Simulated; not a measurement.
# 96-atom supercell of fluorite BaF2

What do PBEsol, HSE06 and r²SCAN give for the perfect crystal in this cell, and at what cost?

All numbers are computed with an electronic-structure code (PAW, plane waves).

## Step 1: Starting point

96 atoms (64 F, 32 Ba); a = 12.275 Å, b = 12.275 Å, c = 12.275 Å, α = 90.00°, β = 90.00°, γ = 90.00°.

Plan of the steps: (2) PBEsol single point at the single k point (¼, ¼, ¼), on 1 × NVIDIA GB300 Max-Q with 8 threads of Arm Neoverse-V2; (3) HSE06 single point at the single k point (¼, ¼, ¼), on 1 × NVIDIA GB300 Max-Q with 8 threads of Arm Neoverse-V2; (4) r²SCAN single point at the single k point (¼, ¼, ¼), on 1 × NVIDIA GB300 Max-Q with 8 threads of Arm Neoverse-V2.

## Step 2: PBEsol on the given atoms

Input file in.yaml:

```yaml
crystal:
  lattice:
    - [12.275395, 0.000000, 0.000000]
    - [0.000000, 12.275395, 0.000000]
    - [0.000000, 0.000000, 12.275395]
  atoms:
    - { symbol: F, position: [0.375000, 0.125000, 0.125000] }
    - { symbol: F, position: [0.375000, 0.125000, 0.625000] }
    - { symbol: F, position: [0.375000, 0.625000, 0.125000] }
    - { symbol: F, position: [0.375000, 0.625000, 0.625000] }
    - { symbol: F, position: [0.875000, 0.125000, 0.125000] }
    - { symbol: F, position: [0.875000, 0.125000, 0.625000] }
    - { symbol: F, position: [0.875000, 0.625000, 0.125000] }
    - { symbol: F, position: [0.875000, 0.625000, 0.625000] }
    - { symbol: F, position: [0.125000, 0.375000, 0.125000] }
    - { symbol: F, position: [0.125000, 0.375000, 0.625000] }
    - { symbol: F, position: [0.125000, 0.875000, 0.125000] }
    - { symbol: F, position: [0.125000, 0.875000, 0.625000] }
    - { symbol: F, position: [0.625000, 0.375000, 0.125000] }
    - { symbol: F, position: [0.625000, 0.375000, 0.625000] }
    - { symbol: F, position: [0.625000, 0.875000, 0.125000] }
    - { symbol: F, position: [0.625000, 0.875000, 0.625000] }
    - { symbol: F, position: [0.125000, 0.125000, 0.375000] }
    - { symbol: F, position: [0.125000, 0.125000, 0.875000] }
    - { symbol: F, position: [0.125000, 0.625000, 0.375000] }
    - { symbol: F, position: [0.125000, 0.625000, 0.875000] }
    - { symbol: F, position: [0.625000, 0.125000, 0.375000] }
    - { symbol: F, position: [0.625000, 0.125000, 0.875000] }
    - { symbol: F, position: [0.625000, 0.625000, 0.375000] }
    - { symbol: F, position: [0.625000, 0.625000, 0.875000] }
    - { symbol: F, position: [0.125000, 0.125000, 0.125000] }
    - { symbol: F, position: [0.125000, 0.125000, 0.625000] }
    - { symbol: F, position: [0.125000, 0.625000, 0.125000] }
    - { symbol: F, position: [0.125000, 0.625000, 0.625000] }
    - { symbol: F, position: [0.625000, 0.125000, 0.125000] }
    - { symbol: F, position: [0.625000, 0.125000, 0.625000] }
    - { symbol: F, position: [0.625000, 0.625000, 0.125000] }
    - { symbol: F, position: [0.625000, 0.625000, 0.625000] }
    - { symbol: F, position: [0.375000, 0.375000, 0.375000] }
    - { symbol: F, position: [0.375000, 0.375000, 0.875000] }
    - { symbol: F, position: [0.375000, 0.875000, 0.375000] }
    - { symbol: F, position: [0.375000, 0.875000, 0.875000] }
    - { symbol: F, position: [0.875000, 0.375000, 0.375000] }
    - { symbol: F, position: [0.875000, 0.375000, 0.875000] }
    - { symbol: F, position: [0.875000, 0.875000, 0.375000] }
    - { symbol: F, position: [0.875000, 0.875000, 0.875000] }
    - { symbol: F, position: [0.375000, 0.375000, 0.125000] }
    - { symbol: F, position: [0.375000, 0.375000, 0.625000] }
    - { symbol: F, position: [0.375000, 0.875000, 0.125000] }
    - { symbol: F, position: [0.375000, 0.875000, 0.625000] }
    - { symbol: F, position: [0.875000, 0.375000, 0.125000] }
    - { symbol: F, position: [0.875000, 0.375000, 0.625000] }
    - { symbol: F, position: [0.875000, 0.875000, 0.125000] }
    - { symbol: F, position: [0.875000, 0.875000, 0.625000] }
    - { symbol: F, position: [0.375000, 0.125000, 0.375000] }
    - { symbol: F, position: [0.375000, 0.125000, 0.875000] }
    - { symbol: F, position: [0.375000, 0.625000, 0.375000] }
    - { symbol: F, position: [0.375000, 0.625000, 0.875000] }
    - { symbol: F, position: [0.875000, 0.125000, 0.375000] }
    - { symbol: F, position: [0.875000, 0.125000, 0.875000] }
    - { symbol: F, position: [0.875000, 0.625000, 0.375000] }
    - { symbol: F, position: [0.875000, 0.625000, 0.875000] }
    - { symbol: F, position: [0.125000, 0.375000, 0.375000] }
    - { symbol: F, position: [0.125000, 0.375000, 0.875000] }
    - { symbol: F, position: [0.125000, 0.875000, 0.375000] }
    - { symbol: F, position: [0.125000, 0.875000, 0.875000] }
    - { symbol: F, position: [0.625000, 0.375000, 0.375000] }
    - { symbol: F, position: [0.625000, 0.375000, 0.875000] }
    - { symbol: F, position: [0.625000, 0.875000, 0.375000] }
    - { symbol: F, position: [0.625000, 0.875000, 0.875000] }
    - { symbol: Ba, position: [0.000000, 0.000000, 0.000000] }
    - { symbol: Ba, position: [0.000000, 0.000000, 0.500000] }
    - { symbol: Ba, position: [0.000000, 0.500000, 0.000000] }
    - { symbol: Ba, position: [0.000000, 0.500000, 0.500000] }
    - { symbol: Ba, position: [0.500000, 0.000000, 0.000000] }
    - { symbol: Ba, position: [0.500000, 0.000000, 0.500000] }
    - { symbol: Ba, position: [0.500000, 0.500000, 0.000000] }
    - { symbol: Ba, position: [0.500000, 0.500000, 0.500000] }
    - { symbol: Ba, position: [0.250000, 0.250000, 0.000000] }
    - { symbol: Ba, position: [0.250000, 0.250000, 0.500000] }
    - { symbol: Ba, position: [0.250000, 0.750000, 0.000000] }
    - { symbol: Ba, position: [0.250000, 0.750000, 0.500000] }
    - { symbol: Ba, position: [0.750000, 0.250000, 0.000000] }
    - { symbol: Ba, position: [0.750000, 0.250000, 0.500000] }
    - { symbol: Ba, position: [0.750000, 0.750000, 0.000000] }
    - { symbol: Ba, position: [0.750000, 0.750000, 0.500000] }
    - { symbol: Ba, position: [0.250000, 0.000000, 0.250000] }
    - { symbol: Ba, position: [0.250000, 0.000000, 0.750000] }
    - { symbol: Ba, position: [0.250000, 0.500000, 0.250000] }
    - { symbol: Ba, position: [0.250000, 0.500000, 0.750000] }
    - { symbol: Ba, position: [0.750000, 0.000000, 0.250000] }
    - { symbol: Ba, position: [0.750000, 0.000000, 0.750000] }
    - { symbol: Ba, position: [0.750000, 0.500000, 0.250000] }
    - { symbol: Ba, position: [0.750000, 0.500000, 0.750000] }
    - { symbol: Ba, position: [0.000000, 0.250000, 0.250000] }
    - { symbol: Ba, position: [0.000000, 0.250000, 0.750000] }
    - { symbol: Ba, position: [0.000000, 0.750000, 0.250000] }
    - { symbol: Ba, position: [0.000000, 0.750000, 0.750000] }
    - { symbol: Ba, position: [0.500000, 0.250000, 0.250000] }
    - { symbol: Ba, position: [0.500000, 0.250000, 0.750000] }
    - { symbol: Ba, position: [0.500000, 0.750000, 0.250000] }
    - { symbol: Ba, position: [0.500000, 0.750000, 0.750000] }
  symmetry: { detect: false }
kpoints:
  mp_grid: { grid: [1, 1, 1], shift: [0.25, 0.25, 0.25] }
hamiltonian:
  xc: pbesol
scf:
  occupations: { method: fermi_dirac, width: 0.01 }
output:
  forces: true
  eigenvalues: true
  stress: true
  populations: true
  eigenstates: { kpoints: [[0.25, 0.25, 0.25]], e_range: [-6.0, 6.0], localisation: true }
```

The run is started by

```console
$ dft run in.yaml --threads 8 --pin off --max-ram 118750MiB --runs-dir r --events-out ev --progress --plain --backend cuda --devices 0,
```

From the report of the run (the log itself wasn't saved):

| item | value |
| --- | --- |
| plane waves | 36137 |
| k points | 1 |
| bands | 480 |
| electrons | 768 |
| SCF iterations | 8 |
| free energy (eV) | -239027.8316 |
| E at zero smearing (eV) | -239027.8316 |
| Fermi energy (eV) | 6.881 |
| largest force (eV/Å) | 0.000 on atom 1 |
| pressure (GPa) | -0.01 |

Wall time 14 s (1 × NVIDIA GB300 Max-Q with 8 threads of Arm Neoverse-V2, shared host); peak host memory 3.7 GiB.

Spacing of the frontier levels at the single k point (¼, ¼, ¼): 7.24 eV (3.252 to 10.488 eV).

Frontier states and how far they spread:

| level (eV) | spin | filling | atoms sharing it | main element | its share | largest atom |
| --- | --- | --- | --- | --- | --- | --- |
| 0.00 | both | 2.00 | 65.8 | F | 0.95 | – |
| 0.00 | both | 2.00 | 52.2 | F | 0.94 | – |
| 0.00 | both | 2.00 | 54.1 | F | 0.94 | – |
| 0.00 | both | 2.00 | 54.3 | F | 0.94 | – |
| 0.00 | both | 2.00 | 55.2 | F | 0.94 | – |
| 0.00 | both | 2.00 | 55.2 | F | 0.94 | – |
| 0.00 | both | 2.00 | 56.3 | F | 0.94 | – |
| 7.24 | both | 0.00 | 88.7 | F | 0.80 | – |

## Step 3: HSE06 on the same atoms

Edit in.yaml of step 2 so:

```diff
@@ -106,3 +106,3 @@
 hamiltonian:
-  xc: pbesol
+  xc: hse06
 scf:
@@ -112,3 +112,2 @@
   eigenvalues: true
-  stress: true
   populations: true
```

The run is started by

```console
$ dft run in.yaml --threads 8 --pin off --max-ram 118750MiB --runs-dir r --events-out ev --progress --plain --backend cuda --devices 0,
```

Only the run's report was kept, not its log:

| item | value |
| --- | --- |
| plane waves | 36137 |
| k points | 1 |
| bands | 480 |
| electrons | 768 |
| SCF iterations | 17 |
| outer exchange loops | 2 |
| free energy (eV) | -242462.2176 |
| E at zero smearing (eV) | -242462.2176 |
| Fermi energy (eV) | 6.489 |
| largest force (eV/Å) | 0.000 on atom 1 |

It took 96 s on 1 × NVIDIA GB300 Max-Q with 8 threads of Arm Neoverse-V2, shared host; peak host memory 6.2 GiB.

Spacing of the frontier levels at the single k point (¼, ¼, ¼): 9.30 eV (1.830 to 11.126 eV).

The states next to the gap (eigenstates.tsv), from the top filled level:

| level (eV) | spin | filling | atoms sharing it | main element | its share | largest atom |
| --- | --- | --- | --- | --- | --- | --- |
| 0.00 | both | 2.00 | 66.2 | F | 0.94 | – |
| 0.00 | both | 2.00 | 50.7 | F | 0.93 | – |
| 0.00 | both | 2.00 | 51.2 | F | 0.93 | – |
| 0.00 | both | 2.00 | 51.7 | F | 0.93 | – |
| 0.00 | both | 2.00 | 52.7 | F | 0.93 | – |
| 0.00 | both | 2.00 | 51.3 | F | 0.93 | – |
| 0.00 | both | 2.00 | 51.5 | F | 0.93 | – |
| 9.30 | both | 0.00 | 88.3 | F | 0.81 | – |

## Step 4: r²SCAN on the same atoms

Edit in.yaml of step 3 so:

```diff
@@ -106,3 +106,3 @@
 hamiltonian:
-  xc: hse06
+  xc: r2scan
 scf:
```

The run is started by

```console
$ dft run in.yaml --threads 8 --pin off --max-ram 118750MiB --runs-dir r --events-out ev --progress --plain --backend cuda --devices 0,
```

The log of this run was not kept. Its report gave:

| item | value |
| --- | --- |
| plane waves | 46897 |
| k points | 1 |
| bands | 480 |
| electrons | 768 |
| SCF iterations | 8 |
| free energy (eV) | -242902.8096 |
| E at zero smearing (eV) | -242902.8096 |
| Fermi energy (eV) | 6.825 |
| largest force (eV/Å) | 0.000 on atom 1 |

Run time: 20 s. Hardware: 1 × NVIDIA GB300 Max-Q with 8 threads of Arm Neoverse-V2, shared host; peak host memory 5.8 GiB.

Spacing of the frontier levels at the single k point (¼, ¼, ¼): 7.92 eV (2.852 to 10.776 eV).

Frontier states and how far they spread:

| level (eV) | spin | filling | atoms sharing it | main element | its share | largest atom |
| --- | --- | --- | --- | --- | --- | --- |
| 0.00 | both | 2.00 | 65.7 | F | 0.95 | – |
| 0.00 | both | 2.00 | 50.6 | F | 0.94 | – |
| 0.00 | both | 2.00 | 52.3 | F | 0.94 | – |
| 0.00 | both | 2.00 | 52.8 | F | 0.94 | – |
| 0.00 | both | 2.00 | 53.6 | F | 0.94 | – |
| 0.00 | both | 2.00 | 54.5 | F | 0.94 | – |
| 0.00 | both | 2.00 | 64.0 | F | 0.94 | – |
| 7.92 | both | 0.00 | 87.3 | F | 0.82 | – |

## Step 5: Summary of results

```
 level        time  top filled to lowest empty (eV)  energy (eV/atom)  pressure (GPa)
PBEsol  14 s (GPU)                             7.24        -2489.8732           -0.01
 HSE06  96 s (GPU)                             9.30        -2525.6481               -
r²SCAN  20 s (GPU)                             7.92        -2530.2376               -
```

**What this shows.** At the same k points, PBEsol gives a spacing 2.06 eV smaller and r²SCAN gives a spacing 1.37 eV smaller than the 9.30 eV of HSE06. Exact exchange costs time: HSE06 ran about 7 times as long as PBEsol on the same kind of device. With one k point the spacing samples only the states that fold onto it, so it can exceed the gap over the zone.
